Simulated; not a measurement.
## LiTaO₃ under strain: Electric field gradients

The cell is a structure deposited in the COD, relaxed with PBE at fixed cell and then changed (z compressed by 2 %, ions relaxed).

```
CELL_PARAMETERS angstrom
2.57665 1.48763 4.50166
-2.57665 1.48763 4.50166
0.00000 -2.97525 4.50166
ATOMIC_POSITIONS crystal
Li 0.28720 0.28720 0.28720
Li 0.78720 0.78720 0.78720
Ta 0.00539 0.00539 0.00539
Ta 0.50539 0.50539 0.50539
O 0.11750 0.37609 0.72942
O 0.72942 0.11750 0.37609
O 0.37609 0.72942 0.11750
O 0.22942 0.87609 0.61750
O 0.87609 0.61750 0.22942
O 0.61750 0.22942 0.87609
```

Atoms are numbered from 1 in the order listed; like atoms form one site, named after its first atom.

The numbers come from a DFT calculation (PBE, plane waves and PAW, scalar-relativistic, 420 eV cutoff, Γ-centred 7×7×7 k-points, Fermi–Dirac smearing 0.02 eV).

V_zz is the principal component of the electric field gradient with the largest magnitude, η = (V_xx − V_yy)/V_zz and C_Q = eQV_zz/h.

Li-6: I = 1, Q = -0.8080 mb; ¹⁸¹Ta: I = 7/2, Q = 3170 mb; ¹⁷O: I = 5/2, Q = -25.58 mb. Nuclear quadrupole moments: year-2017 set (Pyykkö).

(1) Give the quadrupolar parameters of the distinct sites.

Results:

(1) 

```csv
site,atoms (order as listed),first shell,V_zz (10²¹ V/m²),η,C_Q (MHz)
Li,"1, 2",6 O at 2.01–2.27 Å,0.11,0.00,-0.002
Ta,"3, 4",6 O at 1.92–2.06 Å,8.51,0.00,652
O,"5, 6, 7, 8, 9, 10","2 Ta at 1.92–2.06 Å, 2 Li at 2.01–2.27 Å; also 2 Li at 3.30–3.33 Å",1.94,0.76,-1.20
```

An axis of threefold or higher order runs through Li and Ta, so V_zz lies along it and η is zero.

Without spin–orbit coupling the gradients at and beside Ta can be off by some per cent, at some sites by more. With these PAW files V_zz is typically within 2 to 3 % of all-electron values, but misses above 10 % occur on Li, Ta. At this changed cell the PBE pressure is 6 GPa.

The relaxation (3 steps) took 8.1 s of wall time (28 s of CPU time) and 0.61 GiB at its peak, on 4 threads of Intel Xeon 6975P-C (Granite Rapids) (x86_64; 16 cores open to the job, memory cap 8.0 GiB, no GPU), a shared host with a load of 0.4 a core.
